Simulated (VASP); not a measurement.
Set up this calculation in VASP 6.6.1, as the native input.

```yaml
Task: relaxation of cell and atoms
Functional: PBE
Potentials_or_basis: VASP PAW PBE potentials, release 64 (Mg, Zn, O)
Cutoff: 520 eV
k_mesh: 6 × 6 × 6
Occupations: gaussian, width 0.15 eV
Spin: no spin polarisation
Further_INCAR_settings: PREC = Normal; ALGO = Fast; EDIFF = 0.0001; IBRION = 2; EDIFFG = -0.08; NSW = 24; ISIF = 3
```

The structure of Mg2ZnO3 lies in POSCAR:

```
Mg2ZnO3
1.0
   -1.5626086300      1.5626086300      6.6345974400
    1.5626086300     -1.5626086300      6.6345974400
    1.5626086300      1.5626086300     -6.6345974400
Mg Zn O
2 1 3
Direct
    0.3333000000      0.3333000000      0.0000000000
    0.6667000000      0.6667000000      0.0000000000
    0.0000000000      0.0000000000      0.0000000000
    0.8333000000      0.8333000000      0.0000000000
    0.1667000000      0.1667000000      0.0000000000
    0.5000000000      0.5000000000      0.0000000000
```

The cell was built by a generator and needn't be a form met in nature.

These files were run (other wordings do the same):

INCAR

```
SYSTEM = Mg2ZnO3
ALGO     = Fast           ! electronic algorithm
EDIFF    = 1E-4           ! SCF threshold, eV
EDIFFG   = -0.08          ! ionic threshold
ENCUT    = 520            ! plane-wave cutoff, eV
GGA      = PE             ! functional
IBRION   = 2              ! ionic algorithm
ISIF     = 3              ! what is computed and relaxed
ISMEAR   = 0              ! smearing method
LASPH    = .True.         ! aspherical terms in the spheres
LCHARG   = .False.        ! write CHGCAR
LREAL    = .False.        ! projectors in reciprocal space
LWAVE    = .False.        ! write WAVECAR
NELM     = 60             ! most SCF steps
NSW      = 24             ! ionic steps
PREC     = Normal         ! precision mode
SIGMA    = 0.15           ! smearing width, eV
```

KPOINTS

```
k-points
0
Gamma
  6 6 6
  0 0 0
```

Potentials or basis: VASP PAW PBE potentials, release 64 (Mg, Zn, O).

Launch:

```console
$ cat potpaw_PBE.64/Mg/POTCAR potpaw_PBE.64/Zn/POTCAR potpaw_PBE.64/O/POTCAR > POTCAR
$ mpirun -np 1 vasp_std > vasp.out
```

It gave:

```yaml
Relaxed_volume: 9.86 Å³/atom
Relaxed_cell: a = 6.776 Å, b = 6.776 Å, c = 6.776 Å, α = 154.13°, β = 154.13°, γ = 36.91°
Space_group_after_relaxing_to_0.05_Å: I4/mmm (No. 139)
Energy_gained_by_relaxing: 43.7 meV/atom
Ionic_steps: 5
Pressure_after_relaxing: -1.0 GPa
Largest_force_after_relaxing: 0.016 eV/Å
Band_gap_on_the_k_mesh: 2.20 eV, indirect (least direct gap 3.06 eV)
```

Caveat: the k mesh is coarse (spacing up to 0.47 Å⁻¹), so the values aren't converged; the relaxation stopped at a loose force limit of 0.08 eV/Å, so its end isn't a converged minimum.

Run time: 2.5 min on 1 thread of AMD EPYC 9R14 (Zen 4), with other jobs on the host, peak memory 0.24 GiB.
